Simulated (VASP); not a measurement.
Runs of VASP 6.6.1 on GePd. Symmetry: Pm-3m, No. 221, cubic system. Conventional cell: a = 3.172 Å, b = 3.172 Å, c = 3.172 Å, α = 90.00°, β = 90.00°, γ = 90.00°. Ge (site symmetry m-3m) is surrounded by 8 Pd at 2.75 Å. Around Pd (site symmetry m-3m) lie 8 Ge at 2.75 Å. The cell was built by a generator and needn't be a form met in nature.

```csv
level,U,gap on the mesh (eV),pressure (GPa)
PBE+U,Pd d U = 3 eV,none,(b)
PBE+U,Pd d U = 8 eV,none,-8.9
PBE+U,Pd d U = 4 eV,none,-3.5
PBE+U,Pd d U = 6 eV,none,-5.5
PBE,-,none,0.4
PBE+U,Pd d U = 5 eV,none,(a)
PBE+U,Pd d U = 2 eV,none,-1.6
```

Alike in all rows: task single point; potentials or basis VASP PAW PBE potentials, release 64 (Ge_d, Pd); no spin polarisation; cell as given; k mesh 8 × 8 × 8; cutoff (eV) 520; smearing fermi-dirac 0.05 eV.

**Question.** Estimate the missing entries.

**Answer.** (a) -4.5; (b) -2.5.

Caveats: U without spin polarisation on a metal has little footing (some runs); the U is typed as a test and isn't derived for this compound (some runs).

A k mesh can miss the band edges, and the runs leave out spin-orbit coupling on Ge, Pd.

A gap of «none» marks a metal or a gap under the smearing width.

Wall time of the runs with 2 atoms in the input: PBE+U single point (6 runs), 6.5 to 7.1 s each; PBE single point, 6.9 s. They ran on one MPI rank of Intel Xeon Platinum 8488C (Sapphire Rapids). Launch command: `mpirun -np 1 vasp_std > vasp.out`. The times give a sense of scale, and aren't a controlled comparison. The hosts were shared with other jobs.
